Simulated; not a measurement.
# Ge started on a Ga site in zincblende GaP, 64 atoms, charge 0

Level of theory: DFT, PBEsol, PAW, plane waves.

Command:

```sh
dft run in.yaml --threads 8 --pin off --max-ram 118750MiB --runs-dir r --events-out ev --progress --plain --backend cuda --devices 0,
```

The input less its lattice and atoms (starting moments on atoms near the defect: 1 μB in all):

```yaml
crystal:
  symmetry: { detect: false }
kpoints:
  mp_grid: { grid: [1, 1, 1], shift: [0.25, 0.25, 0.25] }
hamiltonian:
  xc: pbesol
magnetization:
  spin_polarized: true
scf:
  occupations: { method: fermi_dirac, width: 0.01 }
relax:
  f_tol: 0.03
  max_steps: 80
  escape_saddle: false
  adjacent_minimum: "off"
output:
  forces: true
  eigenvalues: true
  populations: true
```

Start:

```
Ga Ge P
1.0
    10.87698    0.00000    0.00000
     0.00000   10.87698    0.00000
     0.00000    0.00000   10.87698
Ga Ge P
31 1 32
Direct
  0.00034 0.00119 0.00195
  0.99954 0.00174 0.50159
  0.99848 0.50168 0.00048
  0.99972 0.50018 0.50025
  0.49996 0.99634 0.00075
  0.49953 0.00048 0.50022
  0.50045 0.50066 0.99730
  0.24880 0.25336 0.99878
  0.24695 0.24668 0.50269
  0.25070 0.75085 0.00065
  0.24954 0.75097 0.49896
  0.75187 0.24648 0.00048
  0.75013 0.24904 0.49808
  0.74808 0.75038 0.00224
  0.74971 0.75007 0.49684
  0.24730 0.00241 0.25073
  0.25052 0.99681 0.74976
  0.24850 0.50236 0.25260
  0.24848 0.49782 0.75225
  0.74764 0.00264 0.24862
  0.75256 0.99783 0.74834
  0.75279 0.49931 0.25008
  0.74849 0.50030 0.74943
  0.99965 0.24990 0.24725
  0.00110 0.25078 0.75003
  0.99765 0.74926 0.24817
  0.00101 0.75036 0.74757
  0.49797 0.25057 0.25149
  0.50090 0.24957 0.75175
  0.49845 0.74999 0.25203
  0.50011 0.75068 0.75133
  0.50248 0.50199 0.50058
  0.12622 0.12696 0.12566
  0.12376 0.12642 0.62751
  0.12540 0.62402 0.12365
  0.12473 0.62547 0.62768
  0.62177 0.12311 0.12311
  0.62363 0.12432 0.62960
  0.62528 0.62692 0.12215
  0.62506 0.62560 0.62363
  0.37456 0.37615 0.12619
  0.37435 0.37562 0.62766
  0.37403 0.87155 0.12362
  0.37680 0.87630 0.62770
  0.87420 0.37578 0.12439
  0.87148 0.37337 0.62351
  0.87129 0.87438 0.12451
  0.87588 0.87472 0.62913
  0.37485 0.12420 0.37465
  0.37284 0.12399 0.87720
  0.37312 0.62502 0.37556
  0.37397 0.62386 0.87779
  0.87387 0.12681 0.37716
  0.87392 0.12287 0.87434
  0.87574 0.62664 0.37211
  0.87588 0.62386 0.87218
  0.12714 0.37547 0.37402
  0.12402 0.37684 0.87556
  0.12532 0.87591 0.37409
  0.12549 0.87575 0.87558
  0.62551 0.37488 0.37347
  0.62265 0.37468 0.87602
  0.62465 0.87429 0.37571
  0.62678 0.87557 0.87413
```

Steps:

| step | energy less the first (eV) | largest force component (eV/Å) |
| --- | --- | --- |
| start | 0.000 | 0.787 |
| 1 | -0.344 | 0.254 |
| 2 | -0.364 | 0.217 |
| 3 | -0.392 | 0.029 |

A structure on the way, about -0.34 eV from the start:

```xyz
64
Lattice="10.8770 0.0000 0.0000 0.0000 10.8770 0.0000 0.0000 0.0000 10.8770" Properties=species:S:1:pos:R:3 pbc="T T T"
Ga    0.0022    0.0044   10.8763
Ga   10.8640    0.0040    5.4390
Ga   10.8621    5.4443   10.8727
Ga    0.0037    5.4411    5.4509
Ga    5.4320   10.8637   10.8769
Ga    5.4329    0.0067    5.4495
Ga    5.4408    5.4450   10.8677
Ga    2.7184    2.7309   10.8746
Ga    2.7055    2.7086    5.4487
Ga    2.7258    8.1648    0.0120
Ga    2.7043    8.1782    5.4347
Ga    8.1629    2.7026    0.0018
Ga    8.1895    2.7103    5.4320
Ga    8.1398    8.1640    0.0225
Ga    8.1416    8.1557    5.4061
Ga    2.7009    0.0168    2.7288
Ga    2.7181   10.8628    8.1689
Ga    2.7070    5.4463    2.7351
Ga    2.7007    5.4318    8.1840
Ga    8.1478    0.0106    2.7061
Ga    8.1676   10.8633    8.1512
Ga    8.1911    5.4345    2.7116
Ga    8.1527    5.4270    8.1590
Ga   10.8753    2.7236    2.7106
Ga    0.0136    2.7185    8.1573
Ga   10.8602    8.1548    2.7175
Ga   10.8662    8.1567    8.1489
Ga    5.4188    2.7313    2.7274
Ga    5.4596    2.7048    8.1816
Ga    5.4333    8.1802    2.7174
Ga    5.4140    8.1634    8.1594
Ge    5.4160    5.4134    5.4242
P     1.3535    1.3663    1.3633
P     1.3605    1.3625    6.8013
P     1.3535    6.7974    1.3596
P     1.3574    6.8091    6.8115
P     6.7794    1.3583    1.3610
P     6.8054    1.3626    6.8046
P     6.7991    6.7993    1.3603
P     6.7818    6.7868    6.7851
P     4.0739    4.0908    1.3652
P     4.0642    4.0634    6.8563
P     4.0657    9.5196    1.3589
P     4.0681    9.5292    6.8065
P     9.5180    4.0739    1.3524
P     9.5133    4.0728    6.7976
P     9.5109    9.5161    1.3551
P     9.5058    9.5084    6.8068
P     4.0793    1.3571    4.0839
P     4.0695    1.3598    9.5260
P     4.0615    6.8366    4.0695
P     4.0707    6.7944    9.5305
P     9.5134    1.3612    4.0763
P     9.5116    1.3567    9.5119
P     9.5239    6.8001    4.0766
P     9.5013    6.8009    9.5136
P     1.3615    4.0844    4.0827
P     1.3537    4.0783    9.5280
P     1.3520    9.5270    4.0747
P     1.3578    9.5071    9.5199
P     6.8413    4.0663    4.0640
P     6.7896    4.0800    9.5280
P     6.7885    9.5286    4.0822
P     6.7983    9.5111    9.5091
```

End:

```xyz
64
Lattice="10.8770 0.0000 0.0000 0.0000 10.8770 0.0000 0.0000 0.0000 10.8770" Properties=species:S:1:pos:R:3 pbc="T T T"
Ga    0.0002    0.0046    0.0059
Ga   10.8581   10.8632    5.4306
Ga   10.8581    5.4311   10.8640
Ga    0.0054    5.4440    5.4464
Ga    5.4240   10.8650   10.8643
Ga    5.4391    0.0113    5.4458
Ga    5.4392    5.4445    0.0116
Ga    2.7236    2.7272    0.0080
Ga    2.7094    2.7136    5.4498
Ga    2.7106    8.1645    0.0102
Ga    2.7039    8.1892    5.4507
Ga    8.1599    2.7145    0.0085
Ga    8.1852    2.7093    5.4504
Ga    8.1532    8.1606   10.8750
Ga    8.1407    8.1466    5.4193
Ga    2.7207    0.0067    2.7287
Ga    2.7103    0.0063    8.1664
Ga    2.7080    5.4484    2.7173
Ga    2.7053    5.4495    8.1903
Ga    8.1584    0.0083    2.7167
Ga    8.1559   10.8694    8.1615
Ga    8.1841    5.4490    2.7107
Ga    8.1426    5.4195    8.1494
Ga    0.0026    2.7271    2.7273
Ga    0.0026    2.7155    8.1656
Ga    0.0004    8.1646    2.7170
Ga   10.8661    8.1593    8.1611
Ga    5.4434    2.7164    2.7164
Ga    5.4469    2.7093    8.1890
Ga    5.4438    8.1894    2.7115
Ga    5.4139    8.1475    8.1488
Ge    5.3816    5.3862    5.3903
P     1.3605    1.3643    1.3655
P     1.3441    1.3491    6.7983
P     1.3439    6.7970    1.3527
P     1.3629    6.8024    6.8040
P     6.7918    1.3510    1.3515
P     6.7996    1.3668    6.8038
P     6.7972    6.8029    1.3707
P     6.7650    6.7709    6.7720
P     4.0805    4.0864    1.3733
P     4.0509    4.0561    6.8643
P     4.0718    9.5250    1.3619
P     4.0735    9.5314    6.8031
P     9.5196    4.0771    1.3611
P     9.5267    4.0790    6.8046
P     9.5118    9.5189    1.3587
P     9.4981    9.5019    6.7961
P     4.0802    1.3713    4.0863
P     4.0724    1.3610    9.5238
P     4.0516    6.8635    4.0595
P     4.0735    6.8036    9.5331
P     9.5198    1.3601    4.0776
P     9.5132    1.3559    9.5188
P     9.5260    6.8025    4.0801
P     9.4969    6.7975    9.5046
P     1.3649    4.0848    4.0881
P     1.3548    4.0775    9.5255
P     1.3541    9.5235    4.0786
P     1.3510    9.5175    9.5192
P     6.8589    4.0570    4.0588
P     6.7985    4.0778    9.5334
P     6.7975    9.5315    4.0799
P     6.7902    9.5030    9.5052
```

The run converged.

Time: 10 s of wall time on one NVIDIA GB300 with 8 processor threads, on a host shared with other runs; peak host memory 2.1 GiB.

Task: How much energy did the relaxation gain, and which atom moved most?

Result: 0.39 eV in 3 steps, from a start with small random displacements; atom 32 (Ge) moved 0.12 Å, the median atom 0.03 Å (drift of the whole cell removed).

The moment started at 1 μB and ended at 1.0 μB; no other spin state is shown. The one k point has no symmetry partners, which can distort the end along one axis.
